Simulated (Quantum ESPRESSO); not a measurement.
**NiO in Quantum ESPRESSO: convergence with exchange q mesh**

Input of the first run (exchange q mesh 1 × 1 × 1); the others differ in this setting and in those tied to it:

Contents of pw.in:

```
&CONTROL
  calculation = 'scf'
  prefix = 'pwscf'
  outdir = './tmp'
  pseudo_dir = './pseudo'
  tprnfor = .true.
  disk_io = 'nowf'
/
&SYSTEM
  ibrav = 0
  nat = 2
  ntyp = 2
  ecutwfc = 104
  nbnd = 20
  input_dft = 'hse'
  occupations = 'smearing'
  smearing = 'mv'
  degauss = 0.00999582
  nspin = 2
  starting_magnetization(1) = 0.0556
  starting_magnetization(2) = 0
  nqx1 = 1
  nqx2 = 1
  nqx3 = 1
  ecutfock = 208
/
&ELECTRONS
  conv_thr = 1d-07
  electron_maxstep = 120
  mixing_beta = 0.3
  adaptive_thr = .true.
/
ATOMIC_SPECIES
Ni    58.6934 Ni.upf
O     15.9990 O.upf
CELL_PARAMETERS angstrom
   0.0000000000    2.0621708800    2.0621708800
   2.0621708800    0.0000000000    2.0621708800
   2.0621708800    2.0621708800    0.0000000000
ATOMIC_POSITIONS crystal
Ni     0.0000000000    0.0000000000    0.0000000000
O      0.7500000000    0.7500000000    0.7500000000
K_POINTS automatic
4 4 4 0 0 0
```

Potentials or basis: PseudoDojo 0.4 SR PBE stringent.

Command:

```bash
$ OMP_NUM_THREADS=1 pw.x -in pw.in > pw.out
```

The cell was built by a generator and needn't be a form met in nature.

Hardware: 1 thread of AMD EPYC 7R43 64-Core Processor (Zen 3), on a shared host.

Q: The values tried are 1 × 1 × 1, 2 × 2 × 2, 4 × 4 × 4, loosest first. From which on does the absolute moment stay within 0.02 μB of the tightest run that finished?

A: From 2 × 2 × 2 on.

```csv
exchange q mesh,absolute moment (μB),SCF cycles,CPU time (s),peak memory (GiB)
1 × 1 × 1,1.44,22,37,0.15
2 × 2 × 2,2.13,30,220,0.45
4 × 4 × 4,2.13,23,1100,0.71
```

The tightest run that finished is the yardstick and may itself not be fully converged.

Caveat, for the tightest run too: the k mesh is coarse (spacing up to 0.66 Å⁻¹), so the values aren't converged, least of all with exact exchange; a cell with one magnetic atom can't hold antiferromagnetic order, which such compounds often take.

The version of Quantum ESPRESSO was 7.5.
